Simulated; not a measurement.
A series in temperature on LiF

Results calculated with an electronic-structure code, not measured. Harmonic vibrational free energy, entropy and heat capacity at constant volume, per atom, from the force constants of a q mesh, imaginary modes left out; plane waves with PAW datasets, Gamma-centred k mesh.

Structure of every row (space group F-43m, No. 216):
```
CELL_PARAMETERS angstrom
0.00000 2.18200 2.18200
2.18200 0.00000 2.18200
2.18200 2.18200 0.00000
ATOMIC_POSITIONS crystal
Li 0.75000 0.75000 0.75000
F 0.50000 0.50000 0.50000
```

Settings of every row: functional PBE; dispersion none; spin none; wave cutoff 420 eV; k mesh 12x12x12; occupations fixed; smearing width 0 eV; pressure 0 GPa; phonon method linear response; q mesh 4x4x4.

Limits: phonon interpolation lacks quadrupole term; the cell comes from a prototype or a list of computed structures and needn't be the stable phase.

| row | temperature (K) | phonon heat capacity (kB/atom) | phonon entropy (kB/atom) | phonon free energy (meV/atom) |
| --- | --- | --- | --- | --- |
| 1 | 200 | 1.879 | 1.381 | 53.6 |
| 2 | 300 | 2.38 | 2.251 | 37.8 |
| 3 | 400 | 2.619 | 2.972 | 15.2 |
| 4 | 500 | 2.745 | 3.571 | -13 |
| 5 | 600 | 2.819 | 4.079 | -46.1 |
| 6 | 700 | ? | ? | ? |
| 7 | 800 | 2.896 | 4.902 | -123.8 |
| 8 | 900 | 2.917 | 5.244 | -167.5 |
| 9 | 1000 | 2.932 | 5.552 | -214 |

Question: what phonon heat capacity and phonon entropy should row 6 give?

Worked fit of phonon heat capacity. At high temperature a harmonic heat capacity falls short of its limit by a term in 1/T², so take t = (100 K / T)². The shown rows have t = 0.25, 0.11111, 0.0625, 0.04, 0.02778, 0.01562, 0.01235, 0.01. Least squares give phonon heat capacity = 2.9936 − 6.4412 × t + 7.94 × t² kB/atom; a straight line predicts inner rows, each left out in turn, worse (root mean square 0.046 against 0.0054 kB/atom). The rows lie off it by -0.001, 0.004, -0.003, -0.004, -0.002, 0.001, 0.002, 0.002, a smooth pattern that one more power would take up: the form is only approximate. The constant, 2.9936 kB/atom, is to be held against the harmonic limit of 3 k_B an atom. The withheld row has t = 0.02041, so the fit gives 2.9936 − 6.4412 × (0.02041) + 7.94 × (0.02041)² = 2.865 kB/atom.

The calculation gave 2.865 kB/atom. The fit meets it to the printed digit.

Worked fit of phonon entropy. Entropy rises as the heat capacity times the change of ln T, so take t = ln(T / 300 K). The shown rows have t = -0.4055, 0, 0.2877, 0.5108, 0.6931, 0.9808, 1.0986, 1.204. Least squares give phonon entropy = 2.2757 + 2.36424 × t + 0.30739 × t² kB/atom; a straight line predicts inner rows, each left out in turn, worse (root mean square 0.075 against 0.019 kB/atom). The rows lie off it by 0.013, -0.025, -0.009, 0.007, 0.017, 0.012, 0.000, -0.016 (root mean square 0.014 kB/atom), a smooth pattern that one more power would take up: the form is only approximate. The slope at t = 0, 2.36 kB/atom, estimates the heat capacity at 300 K. The withheld row has t = 0.8473, so the fit gives 2.2757 + 2.36424 × (0.8473) + 0.30739 × (0.8473)² = 4.500 kB/atom.

The calculation gave 4.517 kB/atom. The fit lies 0.017 kB/atom (0.41 % of the column's range) below it; its largest miss of a shown row is 0.025 kB/atom.

The other values of row 6: phonon free energy -83.1 meV/atom.

Run time: the PBE phonon run behind this took 3.5 min of wall time on one thread of Arm Neoverse V2, with a peak memory of 0.95 GiB. The command was `dft run input.yaml --threads 1 --pin off --max-ram 2560MiB --backend cpu --events-out ev --progress --plain --runs-dir out`. The host was shared, so the time is rough. The program was a development build.
